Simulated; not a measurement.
ReC3: from a trial structure to a relaxed crystal

Level of theory: DFT PBE, scalar-relativistic, plane waves, PAW. Cutoff 420 eV, Γ-centred k mesh, Gaussian smearing, no spin polarisation in the final step.

ReC3 was placed on the ReO3 structure type (Pm-3m, No. 221), with C in place of O, at a guessed volume.

```
CELL_PARAMETERS angstrom
3.60429 0.00000 0.00000
0.00000 3.60429 0.00000
0.00000 0.00000 3.60429
ATOMIC_POSITIONS crystal
Re 0.00000 0.00000 0.00000
C 0.50000 0.00000 0.00000
C 0.00000 0.50000 0.00000
C 0.00000 0.00000 0.50000
```

Cell and atoms relax at zero pressure; the relaxation can't lower the symmetry of the start. After a coarse first stage the cell is made exact in the group found at 0.06 Å.

The zero of energy is the elements' standard structures at the same level; no fitted shifts are applied.

**Question.** Which crystal results?

**Answer.** It keeps Pm-3m (No. 221). The result has the ReO3 structure. Conventional cell: a = 4.013 Å. Around Re lie 6 C at 2.01 Å; C is coordinated by 2 Re at 2.01 Å.

Space group Pm-3m (No. 221). a = 4.013 Å, b = 4.013 Å, c = 4.013 Å, α = 90.00°, β = 90.00°, γ = 90.00°
```
atom site symmetry x y z
  Re    1a m-3m  0.0000  0.0000  0.0000
   C    3d    4/mm.m  0.5000  0.0000  0.0000
```

**Question.** What are its volume, energy, density and gap?

**Answer.** The volume per atom is 16.16 Å³. The density is 5.71 g/cm³, the energy over the elements is 2.16 eV/atom and the gap on the 12×12×12 mesh is 0 eV (a metal).

The final run used a 12×12×12 mesh on its 4-atom cell and 0.10 eV smearing. For metals, differences of a few meV/atom aren't resolved. Spin–orbit coupling is left out. Symmetry constrained the relaxation, so the result can be a saddle point. The steps took about 18 core-seconds in all.

Cost: 3 runs of about 0.31 core-minutes in all, on Intel Xeon 6975P-C (Granite Rapids) (shared hosts).